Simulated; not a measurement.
input.yaml

```yaml
crystal:
  lattice:
    - [0.0, 3.4578671667, 3.4578671667]
    - [3.4578671667, 0.0, 3.4578671667]
    - [3.4578671667, 3.4578671667, 0.0]
  atoms:
    - { symbol: "Y", position: [0.125, 0.125, 0.125] }
    - { symbol: "Y", position: [0.875, 0.875, 0.875] }
hamiltonian:
  xc: lda
  pseudopotentials:
    kind: paw
    paw:
      "Y": "pseudopotentials/Y.paw"
basis:
  ecutwfc: 420
  fft_grid_basis: typed
kpoints:
  mp_grid: { grid: [9, 9, 9], shift: [0, 0, 0] }
magnetization:
  spin_polarized: false
scf:
  occupations: { method: fermi_dirac, width: 0.1 }
  lower_state_search: "off"
output:
  stress: true
  write_density: true
  write_potential: true
  elf: true
  volumetric_format: npy
```

Terminal output

```
Warning: the record states the generating functional pbe (its physics header spells it `PBE`), which answers neither for hamiltonian.xc's functional nor for the lda family's — results may be inconsistent (PPs are generated against a specific XC)
Engine: dft, x86_64-unknown-linux-gnu
Pseudopotentials: kind: paw
Pseudopotential: Y, paw, valence charge 11, recommended cutoff 420 eV (normal) 
Functional definition: SPW92
  exchange = slater_x
  correlation = pw_c
Crystal: 2 atoms, lattice volume = 82.690 Å³
Basis set: ecut = 420 eV, 1639 PW (Γ)
Bands: 15, of which v1, the nominal top of the filled ones, is band 11 counted from 1 (10 counted from 0)
Symmetry: 48 space group operations
Space group: Fd-3m (ITA 227), of the structure as read, at distance tolerance 4.4e-5 Å
k-points: 35 of 729
Non-local potential: Y, projectors of the file, l = 0: 3, l = 1: 2, l = 2: 2, l = 3: 1
PAW form: soft (Blöchl's): semilocal exchange-correlation on the pseudo side does not see the compensation charge
PAW frozen core: Y, regenerated for the run's functional, and the local potential with it (the file was generated under x = pbe(κ = 0.804, μ = 0.2195149727645171), c = pbe(β = 0.06672455060314922))
PAW one-centre angular grid: Y, 590 points (default); XC on 64 Gauss nodes
Initial density: superposition of atomic densities (neutral atoms: chi_scale 0, normalization atom), corrected by the library's trained network
Initial wavefunctions: pseudopotential atomic-orbital guess
Functional: x = slater, c = lda
SCF iter   1: F=—  HF=-7487.233870 eV  |F-HF|=—  |Δ(HF+E_count)|=         —  Δρ=4.99e-3  dr2=6.52e-3  ethr=1.77e-3  ⟨swp⟩=5.4  Hψ=5603  notcnv=0
automatic band count: the SCF goes on with 19 bands, as 15 were too few: the levels above may hold too much charge
SCF iter   2: F=—  HF=-7487.233604 eV  |F-HF|=—  |Δ(HF+E_count)|=   2.66e-4  Δρ=2.75e-3  dr2=2.21e-3  ethr=2.97e-5  ⟨swp⟩=1.9  Hψ=1101  notcnv=0
SCF iter   3: F=—  HF=-7487.234274 eV  |F-HF|=—  |Δ(HF+E_count)|=   6.70e-4  Δρ=3.05e-4  dr2=6.05e-5  ethr=1.00e-5  ⟨swp⟩=2.0  Hψ=1051  notcnv=0
SCF iter   4: F=—  HF=-7487.234289 eV  |F-HF|=—  |Δ(HF+E_count)|=   1.49e-5  Δρ=7.84e-5  dr2=5.05e-6  ethr=2.75e-7  ⟨swp⟩=2.2  Hψ=994  notcnv=0
SCF iter   5: F=—  HF=-7487.234292 eV  |F-HF|=—  |Δ(HF+E_count)|=   3.16e-6  Δρ=2.45e-5  dr2=4.02e-7  ethr=2.30e-8  ⟨swp⟩=2.0  Hψ=732  notcnv=0
SCF iter   6: F=-7487.234292 eV  HF=-7487.234292 eV  |F-HF|=5.32e-9  |Δ(HF+E_count)|=   1.26e-8  Δρ=5.47e-6  dr2=2.48e-8  ethr=4.55e-10  ⟨swp⟩=8.0  Hψ=3511  notcnv=0
SCF 1 converged in 6 iterations: F = -7487.234292 eV  dr2 = 2.48e-8
SCF converged after 6 iterations
Free energy (F): -7487.234292 eV
Harris-Foulkes:  -7487.234292 eV  (|F-HF|=5.32e-9)
Internal energy: -7487.102619 eV  (E = F + TS)
E sigma→0 (E₀):  -7487.168455 eV
Entropy (-TS):   -0.131673 eV (-65.837 meV/atom)
Fermi energy:    6.359533 eV
--- Per-component energies (eV) ---
  E_band       = -312.903853
  E_kinetic    = 612.069695
  E_local      = -1598.554899  (includes V_loc(G=0)·N_el)
  E_nonlocal   = 110.854858
  E_hartree    = 535.365961
  E_xc         = -340.991696
  E_vxc        = -393.979075  (∫ρ·V_xc dr)
  E_paw        = -5449.350366  (= ΣΔE_a)
  E_vpaw       = -114.026218  (= ΣTr[D̂ρ^β])
  E_aug_tail   = 0.000003  (compensation charges beyond the density's cutoff)
  E_ewald      = -1357.155348
  E_core_change = 0.659172  (= ΣΔE_core)
  E_smearing   = -0.131673  (= −TS)
  E_closure    = -0.000000  (closes the sum)
  Σ components = -7487.234292   (vs F -7487.234292, Δ=0.00e0)
--- Stress (GPa, compression-positive) ---
       -1.425871      -0.000000       0.000000
       -0.000000      -1.425871      -0.000000
        0.000000       0.000000      -1.425871
  P = ⅓ Tr σ = -1.4259 GPa (-14.259 kbar)
--- Band table (eV; the first three rows and the last of 35) ---
  k-point 0: bands = ["-36.6945", "-36.3524", "-16.9669", "-16.9669", "-16.9669", "-16.2698", "-16.2698", "-16.2698", "2.7108", "6.2887", "6.2887", "6.8551", "6.8551", "6.8551", "8.4759", "8.4759", "8.4759", "11.6671", "11.6671"]
  k-point 1: bands = ["-36.6870", "-36.3602", "-16.9774", "-16.9774", "-16.9665", "-16.2714", "-16.2586", "-16.2586", "2.8616", "6.1991", "6.1991", "6.8340", "7.0204", "7.0204", "8.1603", "8.4562", "8.4562", "11.6221", "11.6221"]
  k-point 2: bands = ["-36.6662", "-36.3819", "-17.0025", "-17.0025", "-16.9661", "-16.2749", "-16.2316", "-16.2316", "3.2901", "6.1186", "6.1186", "6.8075", "7.2086", "7.2086", "7.4366", "8.5241", "8.5241", "11.4702", "11.4702"]
  k-point 34: bands = ["-36.5481", "-36.5026", "-17.1389", "-17.1191", "-16.6875", "-16.5584", "-16.1098", "-16.0922", "5.3134", "5.4124", "5.9956", "6.5329", "7.2047", "7.4682", "7.6274", "8.0843", "9.8840", "10.1224", "11.0037"]
```

Run time: the run behind this (2 atoms in its input) took 2 s of wall time on 2 threads of Intel Xeon Platinum 8488C (Sapphire Rapids). The host was shared, and the program was a development build.
